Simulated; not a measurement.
The calculation used DFT PBE, scalar-relativistic, plane waves, PAW. All cells share a 420 eV cutoff and Γ-centred k meshes spaced at most about 0.3 Å⁻¹ (about 0.25 or finer for metals, 2π included). No spin polarisation.

Each guess is relaxed in cell and atoms at zero pressure, on a coarse mesh first where it starts far from rest and then on a converged one. The steps can't lower the symmetry of the start, but it can rise. Energies are static (0 K, no zero-point motion).

Two unrelaxed guesses for BiSe4:

A.

```
CELL_PARAMETERS angstrom
-3.29832 3.29832 3.29832
3.29832 -3.29832 3.29832
3.29832 3.29832 -3.29832
ATOMIC_POSITIONS crystal
Bi 0.00000 0.00000 0.00000
Se 0.50000 0.50000 0.50000
Se 0.00000 0.00000 0.50000
Se 0.00000 0.50000 0.00000
Se 0.50000 0.00000 0.00000
```

B.

```
CELL_PARAMETERS angstrom
-3.69358 3.69358 2.31716
3.69358 -3.69358 2.31716
3.69358 3.69358 -2.31716
ATOMIC_POSITIONS crystal
Bi 0.00000 0.00000 0.00000
Se 0.40000 0.20000 0.60000
Se 0.20000 0.60000 0.80000
Se 0.60000 0.80000 0.40000
Se 0.80000 0.40000 0.20000
```

Problem. Do they relax into the same structure? If not, which is lower?

Solution. No. B ends lower, by 0.41 eV/atom. A: Im-3m at 28.7 Å³/atom → Im-3m at 30.1 Å³/atom; B: I4/m at 25.3 Å³/atom → I4/m at 33.9 Å³/atom. Counting Se atoms around Bi (those within 1.25 times the shortest such distance or 1.15 times the sum of covalent radii, 1.27 where that leaves under three), the end of A has Bi 8 and the end of B has Bi 4. The end of B holds Se–Se chains (shortest 2.47 Å); in the end of A the shortest Se–Se distance is 3.35 Å. End of A. Conventional cell: a = 6.700 Å. Bi has 8 Se at 2.90 Å; around Se lie 2 Bi at 2.90 Å and 6 Se at 3.35 Å. End of B. Conventional cell: a = 8.918 Å, c = 4.268 Å. Bi is surrounded by 4 Se at 2.98 Å; Se is surrounded by 2 Se at 2.47 Å and 1 Bi at 2.98 Å.

Ends held by symmetry can be saddle points. Neither end is the lowest form computed: that has space group P4/mcc (No. 124) and lies 143 meV/atom below the better end. Even the lowest of the cells shown lies +0.06 eV/atom against the elements. These runs have no spin–orbit coupling, which can matter for Bi. In Im-3m, I4/m an odd number of electrons in the primitive cell allows no gap without spin; a larger cell or a magnetic state could open one. Some structure types and database cells were kept out of the candidates from the start, so a known form may be missing.
